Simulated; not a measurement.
Method: DFT PBE, scalar-relativistic, plane waves, PAW. All cells share a 420 eV cutoff and Γ-centred k meshes spaced about 0.3 Å⁻¹ or finer (0.25 for metals, 2π included). No spin polarisation.

Relaxed structures of ZrPd2Se5, with energies over the first row. Coordination counts Se atoms around Pd and Zr (those within 1.25 times the shortest such distance or 1.15 times the sum of covalent radii, 1.27 where that leaves under three; a plus sign parts nearer from farther groups).

```
#   form                        sites  V (Å³/atom)  coordination  ΔE (meV/atom)
1  P-3m1  Zr 1a; Pd 2d; Se 2d, 1b, 2d         24.2  Zr 6, Pd 3+3              0
2   Cmcm  Zr 4c; Pd 8f; Se 8f, 4c, 8f         24.2    Zr 4, Pd 6             55
3   Cmcm  Zr 4c; Pd 8f; Se 8f, 8f, 4c         25.2    Zr 6, Pd 6             85
```

A further structure, relaxed alike:

```cif
data_structure
_symmetry_space_group_name_H-M 'Pmmn:1'
_symmetry_Int_Tables_number 59
_cell_length_a 3.5860
_cell_length_b 16.1162
_cell_length_c 6.8256
_cell_angle_alpha 90.000
_cell_angle_beta 90.000
_cell_angle_gamma 90.000
_cell_volume 394.47
loop_
_atom_site_label
_atom_site_type_symbol
_atom_site_symmetry_multiplicity
_atom_site_Wyckoff_symbol
_atom_site_fract_x
_atom_site_fract_y
_atom_site_fract_z
_atom_site_occupancy
Zr1 Zr 2 b 0.00000 0.50000 0.24064 1
Pd1 Pd 4 e 0.50000 0.34410 0.43529 1
Se1 Se 4 e 0.50000 0.39226 0.08446 1
Se2 Se 2 a 0.50000 0.50000 0.54741 1
Se3 Se 4 e 0.00000 0.69579 0.66670 1
```

**Question.** Where does it fall in the ranking, and at what energy?

**Answer.** It falls between rows 1 and 2, 23 meV/atom above row 1, with space group Pmmn (No. 59) and 24.7 Å³/atom. Counting Se atoms around Pd and Zr, this cell has Zr 6, Pd 5 and row 1 has Zr 6, Pd 3+3. Zr has 6 Se at 2.71–2.76 Å and 4 Pd at 3.36 Å; around Pd lie 5 Se at 2.47–2.63 Å and 2 Zr at 3.36 Å; Se on a site of symmetry m is surrounded by 1 Pd at 2.52 Å and 2 Zr at 2.71 Å; around Se on a site of symmetry mm2 lie 2 Pd at 2.63 Å and 2 Zr at 2.76 Å; 1 more site not described.

The k mesh leaves some 4 meV/atom of noise in the energy of each metallic cell. Weakly bound directions are ill-defined at this level, which has no dispersion term (P-3m1, Pmmn, Cmcm at 24.2 Å³/atom), and this can change margins and order among such cells. Trial moments fell under 0.15 μB along the way in P-3m1; another start might hold them. With atoms moved at random, row 1 came back. Row 2, row 3 and the further cell had no clear such test and can be saddle points.

Wall times, where recorded: PBE single point (2 runs, 8 atoms), 13 s each on one thread; PBE cell relaxation (4 runs, 8 to 16 atoms), 1.7 to 8 min each on 1 to 4 threads; PBE phonon run, 11 min on 3 threads. They ran on Intel Xeon 6975P-C (Granite Rapids) or Intel Xeon Platinum 8259CL (Skylake/Cascade Lake). Launch command of the longest: `dft run input.yaml --threads 3 --pin off --max-ram 7680MiB --backend cpu --events-out ev --progress --plain --runs-dir out`. Each time covers all that its run computed. The hosts were shared with other jobs. The program was a development build.
